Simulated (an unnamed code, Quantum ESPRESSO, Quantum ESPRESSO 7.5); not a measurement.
# Gate doping of blue phosphorene, 1 layer

Aim: where the induced charge goes and how the bands change when blue phosphorene, 1 layer is doped by a gate.

Main program and level: Quantum ESPRESSO 7.5; plane-wave DFT, LDA, GBRV ultrasoft pseudopotentials (geometry by the unnamed code with PAW datasets; geometry under PBE).

**1. Set-up**

The cell holds 2 atoms: 2 P. Cell: a = 3.280 Å, b = 3.280 Å, c = 23.240 Å, α = 90.0°, β = 90.0°, γ = 120.0°. It derives from P. Vacuum lies along c.

**2. Geometry from the unnamed code**

The geometry comes first, from a plane-wave PAW code, so that the later runs on this slab share one structure.

The input, input.yaml:

```yaml
crystal:
  lattice:
    - [3.28, 0.0, 0.0]
    - [-1.64, 2.8405633244, 0.0]
    - [0.0, 0.0, 23.24]
  atoms:
    - { symbol: P, position: [0.6666666667, 0.3333333333, 0.4733218589] }
    - { symbol: P, position: [0.3333333333, 0.6666666667, 0.5266781411] }
kpoints:
  mp_grid: { grid: [12, 12, 1] }
hamiltonian:
  xc: pbe
scf:
  occupations: { method: fermi_dirac, width: 0.05 }
  convergence: { dr2_threshold: 1.0e-08 }
efield:
  axis: 3
  dipole_correction: true
  ramp_position: 0.97
  ramp_width: 0.04
relax:
  f_tol: 0.01
  cell: { fix: [c, alpha, beta] }
output:
  write_potential: true
  write_density: true
  volumetric_format: npy
```

Run with:

```
$ dft run input.yaml --threads 2 --pin off --max-ram 4096MiB --backend cpu --events-out ev --progress --plain --runs-dir out
```

Numbers of over 12 decimals in the logs are rounded to 6 here.

Log:

```text
Warning: relax.cell: scf.convergence.dr2_threshold = 1e-8 eV is looser than the 2e-10 eV advised for a relaxation that steers and ends on the stress (1e-10 eV for each atom of the cell: 2). What an SCF threshold leaves in a stress goes as its square root, and in the free energy as the threshold itself, and one threshold admits the most on a small cell: [figures from the program's tests cut] Set scf.convergence.dr2_threshold to 2e-10 eV or tighter. The threshold is an SCF's pass mark: one that does not reach it within its budget of iterations ends unconverged, or closes short of it on a stop that the run arms, and scf.convergence.dr2_threshold's page says what that costs each kind of run
Engine: dft, aarch64-unknown-linux-gnu
Pseudopotentials: kind: paw
Pseudopotential: P, paw, valence charge 5, recommended cutoff 420 eV (normal), P.paw
Functional definition: PBE
  parameter kappa = 0.804
  parameter beta = 0.066725
  exchange = pbe_x(kappa = kappa, mu = beta*pi^2/3)
  correlation = pbe_c(beta = beta)
Crystal: 2 atoms, lattice volume = 216.528 Å³
Basis set: ecut = 420 eV, 4337 PW (Γ), exchange–correlation on 48×48×320 points (8 copies of the dense FFT grid, shifted against one another)
Bands: 9, of which v1, the nominal top of the filled ones, is band 5 counted from 1 (4 counted from 0)
Symmetry: 6 space group operations
k-points: 19 of 144 (time reversal used)
Non-local potential: P, projectors of the file, l = 0: 2, l = 1: 2, l = 2: 2
PAW form: soft (Blöchl's): semilocal exchange-correlation on the pseudo side does not see the compensation charge
PAW one-centre angular grid: P, 110 points (default); XC on 64 Gauss nodes
Initial density: superposition of atomic densities (neutral atoms: chi_scale 0, normalization atom), corrected by the library's trained network
Initial wavefunctions: pseudopotential atomic-orbital guess
Functional: x = pbe(κ = 0.804, μ = 0.219515), c = pbe(β = 0.066725)
SCF iter   1: F=—  HF=-1511.324606 eV  |F-HF|=—  |Δ(HF+E_count)|=         —  Δρ=1.28e-3  dr2=3.82e-3  ethr=1.77e-3  p=0.000 e·Å  D=6.88e-7 V/Å  ΔV_dip=-0.00 eV  dr2_dipole=1.09e-8  V_vac-E_F(+/−)=5.18/5.18 eV  ⟨swp⟩=9.2  Hψ=1918  notcnv=0
efield: sawtooth ramp at fractional position 0.9700 (set: `efield.ramp_position`, or a place that a band, a saddle search or an elastic batch's reference lends), width 0.0400; the density the first Hamiltonian is built on has a dipole p = 0.000 e·Å; the dipole correction subtracts the counter field D = 6.88e-7 V/Å, which shifts the + side's vacuum level by -0.00 eV against the − side's; the planar-averaged density in the ramp window peaks in size at 1.5e-6 e/Å³
preconditioner: auto → none  [insulator: Δε(μ)=1.877 eV  Ē_g=10.017 eV  σ=0.050 eV  W_gap=1.00  n_scr=12 (ndim 8)  ℏωp=8.0 eV  f_vac=0.747  D(μ)=0.00/eV (n_scr^D=0)  ε∞_Penn≈1.6]
SCF iter   2: F=—  HF=-1511.323543 eV  |F-HF|=—  |Δ(HF+E_count)|=   1.06e-3  Δρ=5.47e-4  dr2=5.77e-4  ethr=3.82e-5  p=0.000 e·Å  D=6.83e-5 V/Å  ΔV_dip=-0.00 eV  dr2_dipole=1.23e-7  V_vac-E_F(+/−)=5.18/5.18 eV  ⟨swp⟩=2.5  Hψ=469  notcnv=0
SCF iter   3: F=—  HF=-1511.323509 eV  |F-HF|=—  |Δ(HF+E_count)|=   3.37e-5  Δρ=1.05e-4  dr2=5.20e-5  ethr=5.77e-6  p=-0.000 e·Å  D=-4.01e-4 V/Å  ΔV_dip=0.01 eV  dr2_dipole=5.03e-6  V_vac-E_F(+/−)=5.19/5.19 eV  ⟨swp⟩=2.2  Hψ=296  notcnv=0
SCF iter   4: F=—  HF=-1511.323562 eV  |F-HF|=—  |Δ(HF+E_count)|=   5.30e-5  Δρ=1.50e-4  dr2=4.00e-4  ethr=5.20e-7  p=0.002 e·Å  D=1.40e-3 V/Å  ΔV_dip=-0.03 eV  dr2_dipole=6.06e-5  V_vac-E_F(+/−)=5.18/5.21 eV  ⟨swp⟩=3.1  Hψ=285  notcnv=0
SCF iter   5: F=—  HF=-1511.323504 eV  |F-HF|=—  |Δ(HF+E_count)|=   5.83e-5  Δρ=3.07e-5  dr2=3.74e-6  ethr=5.20e-7  p=-0.000 e·Å  D=-4.36e-5 V/Å  ΔV_dip=0.00 eV  dr2_dipole=7.05e-8  V_vac-E_F(+/−)=5.20/5.20 eV  ⟨swp⟩=2.5  Hψ=230  notcnv=0
SCF iter   6: F=—  HF=-1511.323490 eV  |F-HF|=—  |Δ(HF+E_count)|=   1.32e-5  Δρ=6.79e-6  dr2=4.59e-8  ethr=3.74e-8  p=0.000 e·Å  D=2.50e-6 V/Å  ΔV_dip=-0.00 eV  dr2_dipole=1.22e-10  V_vac-E_F(+/−)=5.19/5.19 eV  ⟨swp⟩=2.3  Hψ=256  notcnv=0
SCF iter   7: F=-1511.323490 eV  HF=-1511.323490 eV  |F-HF|=4.45e-9  |Δ(HF+E_count)|=   1.67e-7  Δρ=1.45e-6  dr2=2.55e-9  ethr=1.00e-10  p=-0.000 e·Å  D=-3.77e-7 V/Å  ΔV_dip=0.00 eV  dr2_dipole=7.25e-12  V_vac-E_F(+/−)=5.19/5.19 eV  ⟨swp⟩=11.1  Hψ=1143  notcnv=0
SCF 1 converged in 7 iterations: F = -1511.323490 eV  dr2 = 2.55e-9
  greatest PAW one-centre occupation: 0.818 electrons in one spin orbital (limit 2), on the P atom at site 0 (counted from 0), in its partial waves of l = 0
relax step   1: F+E_penalty+E_count = -1511.32349048 eV  Δ(F+E_penalty+E_count) = +0.000e0 eV  max|allowed force component| = 2.642e-2 eV/Å  Δτ_max = 0.0000 Å  P = +0.019 GPa  Ω = 216.528 Å³  fix = [c, alpha, beta]  reactions: c +0.024 GPa  (7 SCF iters, accepted)
Crystal: 2 atoms, lattice volume = 216.475 Å³
Initial density: handed on by an earlier stage of this run
Initial wavefunctions: those handed on with the density
iter 1 solved again at ethr=8.40e-8 eV; its pass at ethr=3.10e-3 eV (dr2=8.40e-6 eV) is discarded
SCF iter   1: F=—  HF=-1511.323517 eV  |F-HF|=—  |Δ(HF+E_count)|=         —  Δρ=4.64e-5  dr2=7.89e-6  ethr=8.40e-8  p=-0.000 e·Å  D=-3.75e-7 V/Å  ΔV_dip=0.00 eV  dr2_dipole=7.16e-12  V_vac-E_F(+/−)=5.19/5.19 eV  ⟨swp⟩=3.5  Hψ=1693  notcnv=0
efield: sawtooth ramp at fractional position 0.9700 (set: `efield.ramp_position`, or a place that a band, a saddle search or an elastic batch's reference lends), width 0.0400; the density the first Hamiltonian is built on has a dipole p = -0.000 e·Å; the dipole correction subtracts the counter field D = -3.75e-7 V/Å, which shifts the + side's vacuum level by +0.00 eV against the − side's; the planar-averaged density in the ramp window peaks in size at 4.1e-8 e/Å³
preconditioner: auto → none  [insulator: Δε(μ)=1.929 eV  Ē_g=10.013 eV  σ=0.050 eV  W_gap=1.00  n_scr=12 (ndim 8)  ℏωp=8.0 eV  f_vac=0.743  D(μ)=0.00/eV (n_scr^D=0)  ε∞_Penn≈1.6]
SCF iter   2: F=—  HF=-1511.323509 eV  |F-HF|=—  |Δ(HF+E_count)|=   7.31e-6  Δρ=1.70e-5  dr2=4.24e-7  ethr=7.89e-8  p=0.000 e·Å  D=1.36e-6 V/Å  ΔV_dip=-0.00 eV  dr2_dipole=6.27e-11  V_vac-E_F(+/−)=5.19/5.19 eV  ⟨swp⟩=2.0  Hψ=236  notcnv=0
SCF iter   3: F=—  HF=-1511.323509 eV  |F-HF|=—  |Δ(HF+E_count)|=   8.42e-8  Δρ=5.97e-6  dr2=4.39e-8  ethr=4.24e-9  p=-0.000 e·Å  D=-4.86e-6 V/Å  ΔV_dip=0.00 eV  dr2_dipole=7.30e-10  V_vac-E_F(+/−)=5.19/5.19 eV  ⟨swp⟩=2.6  Hψ=267  notcnv=0
SCF iter   4: F=—  HF=-1511.323509 eV  |F-HF|=—  |Δ(HF+E_count)|=   1.83e-8  Δρ=2.69e-6  dr2=1.09e-7  ethr=1.00e-10  p=0.000 e·Å  D=2.29e-5 V/Å  ΔV_dip=-0.00 eV  dr2_dipole=1.64e-8  V_vac-E_F(+/−)=5.19/5.19 eV  ⟨swp⟩=10.6  Hψ=1069  notcnv=0  recentre
SCF iter   5: F=-1511.323509 eV  HF=-1511.323509 eV  |F-HF|=4.21e-9  |Δ(HF+E_count)|=   1.57e-8  Δρ=1.38e-6  dr2=5.98e-9  ethr=1.00e-10  p=-0.000 e·Å  D=-4.63e-6 V/Å  ΔV_dip=0.00 eV  dr2_dipole=6.59e-10  V_vac-E_F(+/−)=5.19/5.19 eV  ⟨swp⟩=8.4  Hψ=1109  notcnv=0
SCF 2 converged in 5 iterations: F = -1511.323509 eV  dr2 = 5.98e-9
  greatest PAW one-centre occupation: 0.818 electrons in one spin orbital (limit 2), on the P atom at site 1 (counted from 0), in its partial waves of l = 0
relax step   2: F+E_penalty+E_count = -1511.32350923 eV  Δ(F+E_penalty+E_count) = -1.875e-5 eV  max|allowed force component| = 2.882e-3 eV/Å  Δτ_max = 0.0009 Å  P = +0.008 GPa  Ω = 216.475 Å³  energy of the carried Pulay correction = +1.228e-6 eV  fix = [c, alpha, beta]  reactions: c -0.003 GPa  (5 SCF iters, accepted)
Initial wavefunctions: pseudopotential atomic-orbital guess (no wavefunctions were taken with the density)
iter 1 solved again at ethr=1.71e-6 eV; its pass at ethr=3.10e-3 eV (dr2=1.71e-4 eV) is discarded
SCF iter   1: F=—  HF=-1511.323526 eV  |F-HF|=—  |Δ(HF+E_count)|=         —  Δρ=1.46e-6  dr2=6.40e-9  ethr=1.71e-6  p=-0.000 e·Å  D=-4.63e-6 V/Å  ΔV_dip=0.00 eV  dr2_dipole=6.71e-10  V_vac-E_F(+/−)=5.19/5.19 eV  ⟨swp⟩=3.4  Hψ=2484  notcnv=0
efield: sawtooth ramp at fractional position 0.9700 (set: `efield.ramp_position`, or a place that a band, a saddle search or an elastic batch's reference lends), width 0.0400; the density the first Hamiltonian is built on has a dipole p = -0.000 e·Å; the dipole correction subtracts the counter field D = -4.63e-6 V/Å, which shifts the + side's vacuum level by +0.00 eV against the − side's; the planar-averaged density in the ramp window peaks in size at 4.3e-8 e/Å³
eigensolver tolerance schedule: the retry pair's looser diagonalisation over-reported the residual by 26660.79 of it (diagonalisation noise at an unbounded share of the residual, at the tolerance the schedule requests for it); recorded, not acted on — ethr = c·dr2/N_el stays at c = 1.0e-1
preconditioner: auto → none  [insulator: Δε(μ)=1.931 eV  Ē_g=10.013 eV  σ=0.050 eV  W_gap=1.00  n_scr=12 (ndim 8)  ℏωp=8.0 eV  f_vac=0.743  D(μ)=0.00/eV (n_scr^D=0)  ε∞_Penn≈1.6]
SCF iter   2: F=—  HF=-1511.323508 eV  |F-HF|=—  |Δ(HF+E_count)|=   1.80e-5  Δρ=1.43e-6  dr2=3.05e-8  ethr=6.40e-11  p=0.000 e·Å  D=1.21e-5 V/Å  ΔV_dip=-0.00 eV  dr2_dipole=4.58e-9  V_vac-E_F(+/−)=5.19/5.19 eV  ⟨swp⟩=16.0  Hψ=1751  notcnv=0
SCF iter   3: F=-1511.323508 eV  HF=-1511.323508 eV  |F-HF|=1.02e-9  |Δ(HF+E_count)|=   4.39e-9  Δρ=6.05e-7  dr2=1.33e-9  ethr=6.40e-11  p=-0.000 e·Å  D=-2.20e-6 V/Å  ΔV_dip=0.00 eV  dr2_dipole=1.53e-10  V_vac-E_F(+/−)=5.19/5.19 eV  ⟨swp⟩=7.4  Hψ=1039  notcnv=0
SCF 3 converged in 3 iterations: F = -1511.323508 eV  dr2 = 1.33e-9
relax step   3: F+E_penalty+E_count = -1511.32350794 eV  Δ(F+E_penalty+E_count) = +1.296e-6 eV  max|allowed force component| = 2.874e-3 eV/Å  Δτ_max = 0.0000 Å  P = +0.008 GPa  Ω = 216.475 Å³  fix = [c, alpha, beta]  reactions: c -0.003 GPa  stress off target by 1.29e-2 GPa on what of the cell is left free  SCF on the basis re-selected at this cell (its energy is not comparable with the rows above)  (3 SCF iters)
basis re-selected at this cell: Δ(F+E_penalty+E_count) = +1.296e-6 eV, ΔP = -0.000 GPa vs the last step (what re-selecting the basis moved, of the pressure what is left beyond the Pulay correction that the steps carried, after the strain that the cell walked since its last selection, with what the two solves' SCF thresholds leave and, on support functions, any second-order correction that the steps lacked; it is no m [...]
SCF converged after 3 iterations
Free energy (F): -1511.323508 eV
Harris-Foulkes:  -1511.323508 eV  (|F-HF|=1.02e-9)
Internal energy: -1511.323508 eV  (E = F + TS)
E sigma→0 (E₀):  -1511.323508 eV
Fermi energy:    -3.001925 eV
Dipole field:    D = 0.000014 V/Å  (p = 0.000016 e·Å, saw-weighted, corrected)
Work function:   Φ+ = 5.1915 eV   Φ− = 5.1918 eV
Levels:          The Fermi level and band energies are counted from a zero that moves with the ramp; work functions are not
--- Per-component energies (eV) ---
  E_band       = -91.751897
  E_kinetic    = 138.593475
  E_local      = -2980.533775  (includes V_loc(G=0)·N_el)
  E_nonlocal   = 67.939815
  E_hartree    = 1408.616218
  E_xc         = -121.806499
  E_vxc        = -119.917099  (∫ρ·V_xc dr)
  E_paw        = -1138.662604  (= ΣΔE_a)
  E_vpaw       = -15.066892  (= ΣTr[D̂ρ^β])
  E_aug_tail   = 0.000007  (compensation charges beyond the density's cutoff)
  E_efield     = 0.000000  (sawtooth field / dipole correction)
  E_vefield    = -0.000032  (∫n·V_field dr)
  E_ewald      = 1114.529855
  E_smearing   = -0.000000  (= −TS)
  E_closure    = -0.000000  (closes the sum)
  Σ components = -1511.323508   (vs F -1511.323508, Δ=0.00e0)
--- Forces (eV/Å), atoms counted from 1 ---
  atom   1  P     -0.00000000    -0.00000000     0.00287176
  atom   2  P      0.00000000     0.00000000    -0.00287532
  max |Σ_I F_I| component: 3.56e-6 eV/Å
--- Stress (GPa, compression-positive) ---
        0.012919      -0.000000      -0.000000
       -0.000000       0.012919      -0.000000
       -0.000000      -0.000000      -0.002641
  P = ⅓ Tr σ = 0.0077 GPa (0.077 kbar)
--- Band table (eV; the first three rows and the last of 19) ---
  k-point 0: bands = ["-18.0938", "-10.3739", "-4.3833", "-4.1042", "-4.1042", "-0.2166", "-0.0789", "-0.0789", "1.3772"]
  k-point 1: bands = ["-17.9821", "-10.2997", "-4.9884", "-4.3520", "-4.3178", "-0.3983", "0.2372", "0.6449", "1.5208"]
  k-point 2: bands = ["-17.6491", "-10.1233", "-6.5736", "-4.8873", "-4.1518", "-1.0669", "0.8742", "1.6263", "1.9226"]
  k-point 18: bands = ["-13.6173", "-13.6173", "-9.3199", "-5.7015", "-5.7015", "-1.8013", "1.5522", "1.5522", "4.3031"]
--- Relaxed structure (2 steps of the walk, 2 accepted, 1 SCFs on fresh bases) ---
  F+E_penalty+E_count = -1511.32350794 eV   max|allowed force component| = 2.874e-3 eV/Å   (the final SCF, on the basis selected at the relaxed cell)
  cell:  # Å, volume = 216.4753 Å³
    - [3.279600, 0, 0]
    - [-1.639800, 2.840217, 0]
    - [0, 0, 23.24]
  atoms:
    - { symbol: P, position: [0.666667, 0.333333, 0.473281] }
    - { symbol: P, position: [0.333333, 0.666667, 0.526719] }
```

Elapsed: 4.5 s, on 2 threads of Arm Neoverse V2, shared host; peak memory 0.38 GiB.

Little changed from the start: no atom moved by 0.005 Å and no cell edge by 0.1 %.

This step gave:

```
free energy                                                      : -1511.3235 eV
Fermi energy                                                     : -3.002 eV
gap by band count                                                : 1.931 eV
symmetry operations                                              : 6
dipole along the normal                                          : 1.65e-5 e·Å
vacuum level at the upper face over a Fermi level inside the gap : 5.191 eV
vacuum level at the lower face over a Fermi level inside the gap : 5.192 eV
```

(Continued in part 2 of 7.)

[Logs are printed without paths, hosts, clocks, repeated set-up lines and the standing remarks that a program may print on its own settings, such as how far it seeks lower states.]

[Hosts, paths, dates, database ids (printed as entryN), source tags and the programs' standing remarks are cut or masked in the printed files.]

[Maps of the electrostatic potential energy from the unnamed code leave out the sawtooth potential of an applied field or a dipole correction, so their vacuum need not be flat; planar profiles and work functions include it.]
